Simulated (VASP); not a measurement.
Ir: single point with r2SCAN

Crystal: Ir.

```xyz
3
Lattice="3.5455 0.0000 0.0000 -1.7728 3.0705 0.0000 0.0000 0.0000 4.0225" Properties=species:S:1:pos:R:3 pbc="T T T"
Ir    0.7992    0.0000    1.3408
Ir   -0.3996    0.6921    2.6817
Ir    1.3732    2.3784    0.0000
```

The cell was built by a generator and needn't be a form met in nature.

* Program: VASP 6.6.1
* Task: single point
* Functional: r2SCAN
* Potentials or basis: VASP PAW PBE potentials, release 64 (Ir)
* Cutoff: 520 eV
* k mesh: 6 × 6 × 4
* Occupations: gaussian, width 0.1 eV
* Spin: no spin polarisation
* Dipole correction: no
* Further INCAR settings: ALGO = Normal; EDIFF = 1e-06; NBANDS = 20

```
Pressure               : 157.9 GPa
Largest force          : 23.810 eV/Å
Band gap on the k mesh : none (metal or under the smearing width)
```

Forces in eV/Å, atoms in the order of the input:
```
Ir   23.810   0.000   0.000
Ir  -11.905  20.620   0.000
Ir  -11.905 -20.620   0.000
```

Stress tensor (GPa, compression positive):
```
116.02   0.00   0.00
  0.00 116.02   0.00
  0.00   0.00 241.58
```

Levels at points of the mesh, in eV from the Fermi level:
| k point | band 11 | band 12 | band 13 | band 14 | band 15 | band 16 |
| --- | --- | --- | --- | --- | --- | --- |
| (0.00, 0.00, 0.00) | -2.37 | -2.37 | 0.97 | 0.97 | 2.07 | 2.24 |
| (0.50, 0.00, 0.00) | -2.59 | -2.43 | -1.56 | -0.45 | -0.02 | 1.29 |
| (0.00, 0.00, 0.50) | -2.66 | -2.66 | 0.14 | 0.14 | 1.92 | 3.58 |
| (0.50, 0.00, 0.50) | -3.29 | -2.25 | -0.84 | -0.73 | 1.12 | 1.19 |

It took 53 s on 1 thread of AMD EPYC 9R45 96-Core Processor (Zen 5) (shared host), peak memory 0.14 GiB.

Caveat: the k mesh is coarse (spacing up to 0.39 Å⁻¹), so the values aren't converged; the pressure on the cell as given is tens of GPa; the PAW data sets were made with another functional, which shifts forces and pressure a little. The run has no spin-orbit coupling, so splittings on Ir are missing.
